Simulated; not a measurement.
Structure search for Si4Sn

Theory: DFT PBE, scalar-relativistic, plane waves, PAW. All cells share a 420 eV cutoff and Γ-centred k meshes spaced at most about 0.3 Å⁻¹ (about 0.25 or finer for metals, 2π included). No spin polarisation.

Energies over the elements count from the elements' standard structures at the same level, with no fitted energy shifts. The references include grey tin.

Temperature and zero-point effects are left out. Larger cells and other orderings weren't all tried, so the list isn't exhaustive. No dispersion correction is applied, so the spacing and binding between layers, chains or molecules are poorly described (P-3m1, P6_3/mmc), and this can change margins and order among such cells. The zero gap of Fd-3m may come from the functional, which often closes small gaps.

Invented guesses were relaxed alike, and ends that match in structure were merged. ΔE counts from the first row. Coordination counts Si atoms around Sn (those within 1.25 times the shortest such distance or 1.15 times the sum of covalent radii; a plus sign parts nearer from farther groups; the shortest distance is added where it is long for a bond). The ends were matched against large subsets of the Crystallography Open Database and the Materials Project, so a missing match doesn't prove that a structure is unreported.

```csv
#,reached from,type and space group,atoms,Å³/atom,coordination,ΔE (meV/atom),gap on mesh (eV),in databases
1,"a relaxed cell, shaken at random and relaxed again",R-3m (No. 166),5,20.9,Sn 6+6 from 3.0 Å,0,0.00,no match
2,Si and Sn ordered on fcc sites,R-3m (No. 166),5,19.1,Sn 6,121,0.00,no match
3,Si and Sn ordered on hcp sites,P-3m1 (No. 164),10,20.0,Sn 8 from 3.0 Å,135,0.00,no match
4,Si and Sn ordered on hcp sites,P6_3/mmc (No. 194),10,20.0,Sn 8 from 3.1 Å,149,0.00,no match
5,"Si and Sn ordered on fcc sites, changed on relaxing",I4/mmm (No. 139),5,18.3,Sn 2+8,193,0.00,no match
6,FeCl4 type (Cmmm),Cmmm (No. 65),5,20.7,Sn 6,279,0.00,no match
7,random cell,Fd-3m (No. 227),10,21.2,Sn 4,484,0.00,no match
8,random cell,P6/mmm (No. 191),5,23.2,Sn 2,510,0.00,no match
9,Hg4Pt type (Im-3m),Im-3m (No. 229),5,23.3,Sn 8,901,0.00,no match
```

The lowest: Space group R-3m (No. 166), trigonal, a = 3.807 Å, c = 24.929 Å. Si on its first site is surrounded by 3 Si at 2.38 Å and 3 Sn at 3.01 Å; around Si on its second site lie 4 Si at 2.37–2.38 Å; around Sn lie 6 Si at 3.01 Å and 6 Si at 3.69 Å. Its energy over the elements is +0.19 eV/atom. It can't be a ground state, since the elements alone are lower. An observed structure of this formula, if there is one, may be missing.

```cif
data_structure
_symmetry_space_group_name_H-M 'R-3m:H'
_symmetry_Int_Tables_number 166
_cell_length_a 3.8073
_cell_length_b 3.8073
_cell_length_c 24.9291
_cell_angle_alpha 90.000
_cell_angle_beta 90.000
_cell_angle_gamma 120.000
_cell_volume 312.95
loop_
_atom_site_label
_atom_site_type_symbol
_atom_site_symmetry_multiplicity
_atom_site_Wyckoff_symbol
_atom_site_fract_x
_atom_site_fract_y
_atom_site_fract_z
_atom_site_occupancy
Si1 Si 6 c 0.66667 0.33333 0.08264 1
Si2 Si 6 c 0.33333 0.66667 0.11912 1
Sn1 Sn 3 a 0.00000 0.00000 0.00000 1
```

The second: Space group R-3m (No. 166), trigonal, a = 3.765 Å, c = 23.328 Å. Si on its first site is surrounded by 3 Si at 2.42 Å and 3 Sn at 2.93 Å; Si on its second site is surrounded by 3 Si at 2.42 Å and 3 Si at 2.78 Å; Sn has 6 Si at 2.93 Å. Counting Si atoms around Sn, the first has Sn 6+6 from 3.0 Å and the second has Sn 6. Shaken at random and relaxed again, row 2 falls into row 1, 121 meV/atom lower, so it is a saddle point or a shallow minimum. Cells without such a test can be saddle points.

```
Si Sn
1.0
     1.88273    1.08699    7.77596
    -1.88273    1.08699    7.77596
     0.00000   -2.17399    7.77596
Si Sn
4 1
Direct
  0.41724 0.41724 0.41724
  0.58276 0.58276 0.58276
  0.20389 0.20389 0.20389
  0.79611 0.79611 0.79611
  0.00000 0.00000 0.00000
```

Some types were kept out of the candidates beforehand, so the set may lack a known form.

The lowest cell is best read as diamond-like silicon slabs separated by tin layers. Its inner Si atoms keep four short Si–Si bonds, whereas the six Si neighbours of Sn at 3.01 Å lie well beyond a normal Si–Sn single bond, which suggests weak, delocalised bonding. Recovering tetrahedral silicon is probably also what drives row 2 down into row 1.

The positive energy over the elements agrees with the well-known near-immiscibility of silicon and tin. Both belong to the same group and differ little in electronegativity, so mixing brings almost no ionic gain to offset the size mismatch and the loss of strong Si–Si bonds.

Four-coordinate Sn alone doesn't secure a low energy, as Fd-3m at 484 meV/atom shows; the rest of the network matters too. The natural competitor is Sn substituted on a diamond lattice, as in metastable Si–Sn alloys. No listed cell appears to be of that kind, and one would probably lie below row 1, so the metallic layered cell shouldn't be taken as a model for such alloys.
